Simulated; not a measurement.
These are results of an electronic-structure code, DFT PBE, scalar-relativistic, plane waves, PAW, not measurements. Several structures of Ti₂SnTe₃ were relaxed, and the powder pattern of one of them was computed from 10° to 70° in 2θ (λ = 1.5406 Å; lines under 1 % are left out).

Cu Kα1 powder pattern (kinematic, no thermal factors).
2θ (°) (relative intensity): 10.88 (6), 21.87 (8), 23.88 (7), 30.14 (3), 30.64 (34), 32.13 (100), 33.06 (24), 37.55 (40), 39.60 (23), 43.15 (41), 48.88 (4), 49.91 (2), 53.84 (14), 54.77 (19), 55.41 (22), 56.62 (4), 60.00 (13), 61.15 (5), 62.67 (13), 67.22 (2)

Question: Which structure gives it?
A.

```cif
data_structure
_symmetry_space_group_name_H-M 'P6/mmm'
_symmetry_Int_Tables_number 191
_cell_length_a 7.3659
_cell_length_b 7.3659
_cell_length_c 3.5718
_cell_angle_alpha 90.000
_cell_angle_beta 90.000
_cell_angle_gamma 120.000
_cell_volume 167.83
loop_
_atom_site_label
_atom_site_type_symbol
_atom_site_symmetry_multiplicity
_atom_site_Wyckoff_symbol
_atom_site_fract_x
_atom_site_fract_y
_atom_site_fract_z
_atom_site_occupancy
Ti1 Ti 2 c 0.66667 0.33333 0.00000 1
Sn1 Sn 1 a 0.00000 0.00000 0.00000 1
Te1 Te 3 g 0.50000 0.50000 0.50000 1
```

B.

```cif
data_structure
_symmetry_space_group_name_H-M 'P-4m2'
_symmetry_Int_Tables_number 115
_cell_length_a 4.1897
_cell_length_b 4.1897
_cell_length_c 8.1212
_cell_angle_alpha 90.000
_cell_angle_beta 90.000
_cell_angle_gamma 90.000
_cell_volume 142.55
loop_
_atom_site_label
_atom_site_type_symbol
_atom_site_symmetry_multiplicity
_atom_site_Wyckoff_symbol
_atom_site_fract_x
_atom_site_fract_y
_atom_site_fract_z
_atom_site_occupancy
Ti1 Ti 2 g 0.50000 0.00000 0.73849 1
Sn1 Sn 1 b 0.50000 0.50000 0.00000 1
Te1 Te 2 g 0.50000 0.00000 0.37590 1
Te2 Te 1 a 0.00000 0.00000 0.00000 1
```

C.

```cif
data_structure
_symmetry_space_group_name_H-M 'I4/mmm'
_symmetry_Int_Tables_number 139
_cell_length_a 4.2799
_cell_length_b 4.2799
_cell_length_c 19.9586
_cell_angle_alpha 90.000
_cell_angle_beta 90.000
_cell_angle_gamma 90.000
_cell_volume 365.59
loop_
_atom_site_label
_atom_site_type_symbol
_atom_site_symmetry_multiplicity
_atom_site_Wyckoff_symbol
_atom_site_fract_x
_atom_site_fract_y
_atom_site_fract_z
_atom_site_occupancy
Ti1 Ti 4 d 0.00000 0.50000 0.25000 1
Sn1 Sn 2 b 0.50000 0.50000 0.00000 1
Te1 Te 4 e 0.50000 0.50000 0.16330 1
Te2 Te 2 a 0.00000 0.00000 0.00000 1
```

Answer: B. Its strongest line, at 2θ = 32.13°, has d = λ/(2 sin θ) = 2.783 Å and is the (1 1 1) reflection of the conventional P-4m2 cell with a = 4.190 Å, c = 8.121 Å. The others have their strongest lines at 28.0° (A); 40.3° (C).

The cells needn't be stable.
